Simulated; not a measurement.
CrTe2 (1T monolayer), relaxed with r2SCAN. The sheet's in-plane cell has a = 3.495 Å, b = 3.495 Å (γ = 120.0°), and its outermost atoms lie 3.37 Å apart along the normal. Cr is surrounded by 6 Te at 2.63 Å; Te is surrounded by 3 Cr at 2.63 Å.

```
Cr Te
1.0
     3.49513    0.00000    0.00000
    -1.74756    3.02687    0.00000
     0.00000    0.00000   30.54289
Cr Te
1 2
Direct
  0.00000 0.00000 0.29467
  0.33333 0.66667 0.34989
  0.66667 0.33333 0.23945
```
Periodic in the plane only; c spans the vacuum.

The questions ask for values computed with an electronic-structure code on this geometry. These are computed values for a non-magnetic cell that may be hypothetical; none is a measurement.

Task: What gap does LDA give, and where are the band edges?

Result: With LDA the bands overlap by 0.03 eV (counted from 1, band 23 peaks at K and band 24 bottoms out at M): no gap.

Task: What does PBE give for the gap (12×12×1 mesh)?

Result: PBE gives no gap: the lowest nominally empty band dips 0.04 eV below the top of the last filled one (its bottom at M, the top at K), so the cell is a metal or semimetal at this level.

Task: What does PBE+SOC give for the gap (12×12×1 mesh)?

Result: PBE+SOC gives no gap: the lowest nominally empty band dips 0.03 eV below the top of the last filled one (its bottom at M, the top at K), so the cell is a metal or semimetal at this level. Spin-orbit coupling itself accounts for +0.01 eV.

Task: Estimate the gap with r2SCAN on 12×12×1.

Result: With r2SCAN the bands overlap by 0.05 eV (counted from 1, band 23 peaks at K and band 24 bottoms out at M): no gap.

Only the levels marked +SOC include spin-orbit coupling.

Time and hardware: 6 timed runs behind this (inputs of 3 atoms) took 5.2 to 23 s of wall time each (median 13 s), on 2 threads of AMD EPYC 7R13 (Zen 3), plus one NVIDIA H100 GPU for 3 of the runs. For example: LDA single point, 5.2 s on 2 threads; PBE band structure, 6.5 s on 2 threads; r2SCAN single point, 14 s on 2 threads; PBE relaxation, 23 s on one NVIDIA H100 GPU, with 2 threads. This isn't a like-for-like benchmark. The hosts were shared, and the program was a development build.
